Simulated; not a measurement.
Relaxing Ag3O

Theory: DFT PBE, scalar-relativistic, plane waves, PAW. Cutoff 420 eV, Γ-centred k mesh, Gaussian smearing, no spin polarisation in the final step.

Ag3O was placed on the anti-ReO3 structure type (Pm-3m, No. 221), with O in place of Re, Ag in place of O, at a guessed volume.

```
CELL_PARAMETERS angstrom
4.08591 0.00000 0.00000
0.00000 4.08591 0.00000
0.00000 0.00000 4.08591
ATOMIC_POSITIONS crystal
Ag 0.50000 0.00000 0.00000
Ag 0.00000 0.50000 0.00000
Ag 0.00000 0.00000 0.50000
O 0.00000 0.00000 0.00000
```

Steps on the 4×4×4 mesh (4 atoms). 7 of 7 steps are shown, and the free energy counts from the last. Trial steps that were taken back and renewals of the plane-wave basis can be among the rows.

| step | ΔF (meV/atom) | V (Å³/atom) | P (GPa) |
| --- | --- | --- | --- |
| 1 | 378.2 | 17.05 | 28.34 |
| 2 | 85.3 | 19.67 | 9.63 |
| 3 | 27.2 | 21.35 | 2.30 |
| 4 | 23.2 | 22.10 | -0.18 |
| 5 | 1.5 | 22.10 | 1.15 |
| 6 | 0.4 | 22.48 | 0.22 |
| 7 | 0.0 | 22.48 | 0.22 |

A final relaxation ran on a 10×10×10 mesh. The relaxed crystal, Pm-3m (No. 221):

```
Ag O
1.0
     4.48223    0.00000    0.00000
     0.00000    4.48223    0.00000
     0.00000    0.00000    4.48223
Ag O
3 1
Cartesian
  2.2411 0.0000 0.0000
  0.0000 2.2411 0.0000
  0.0000 0.0000 2.2411
  0.0000 0.0000 0.0000
```

```yaml
Volume_per_atom: 22.51 Å³
Density: 6.26 g/cm³
Energy_over_the_elements: 0.20 eV/atom
Gap_on_the_10×10×10_mesh: 0 eV (a metal)
```

The zero of energy is the elements' standard structures at the same level (O₂ as a molecule); no fitted shifts are applied.

The final run used a 10×10×10 mesh on its 4-atom cell and 0.10 eV smearing. For metals, differences of a few meV/atom aren't resolved.

A structure relaxed within its symmetry needn't be a true minimum.

Cost: 3 runs of about 0.36 core-minutes in all, on Intel Xeon 6975P-C (Granite Rapids) (shared hosts).